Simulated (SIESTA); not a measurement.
## Hg2Te under changes of volume

One of the cells (29.658 Å³/atom); the others are scaled copies at fixed shape and fractional positions:

```xyz
3
Lattice="4.3989 -0.0008 0.0002 -2.2002 3.8092 -0.0002 0.0003 -0.0001 5.3104" Properties=species:S:1:pos:R:3 pbc="T T T"
Hg   -0.0004    2.5391    1.7421
Hg    2.1994    1.2691    3.5683
Te    0.0000    0.0000    0.0000
```

The cell was built by a generator and needn't be a form met in nature.

```yaml
Program: SIESTA 5.4.2
Functional: RPBE
Potentials_or_basis: PseudoDojo 0.4 standard (PBE files)
Basis: DZP (energy shift 0.002 Ry)
Grid_cutoff: 800 Ry
Energy_shift: 0.002 Ry
k_mesh: 6 × 6 × 4
Occupations: fermi-dirac, width 0.05 eV
Spin: no spin polarisation
```

```tsv
volume (Å³/atom)	energy over the lowest point (meV/atom)	pressure (GPa)	largest force (eV/Å)
27.878	?	?	?
28.471	6.75	1.8	0.118
29.064	1.91	0.9	0.073
29.658	0.00	0.1	0.003
30.251	1.19	-0.7	0.051
30.844	4.65	-1.2	0.084
31.437	9.99	-1.7	0.141
```

Question: What does the run at 27.878 Å³/atom give?

Answer: Energy over the lowest point 15.24 meV/atom; pressure 2.8 GPa; largest force 0.169 eV/Å.

Worked out: A Birch-Murnaghan fit of order 3 (a polynomial in V^(-2/3)) to the other rows has its minimum at 29.71 Å³/atom with B0 = V·E''(V) = 37 GPa and B' = 7.2 at fixed shape and positions, which overstates the stiffness. It gives 15.56 meV/atom at 27.878 Å³/atom, against the run's 15.24, and -dE/dV = 2.9 GPa, against 2.8.

Energies are extrapolated to zero smearing.

Caveats: semicore shells carry a single zeta, which can move pressures by several GPa and volumes by a few percent; the potentials were made for another functional, which shifts forces and pressure; the basis of atomic orbitals isn't converged, which shifts pressures, moduli and gaps.

Cost: 7 timed runs behind this (RPBE single point; inputs of 3 atoms) took 24 to 29 s of wall time each (median 28 s), on one thread of Arm Neoverse V2. Launch command of the longest: `siesta Hg2Te.fdf > Hg2Te.out 2>&1`. The hosts were shared with other jobs, which can slow a run.
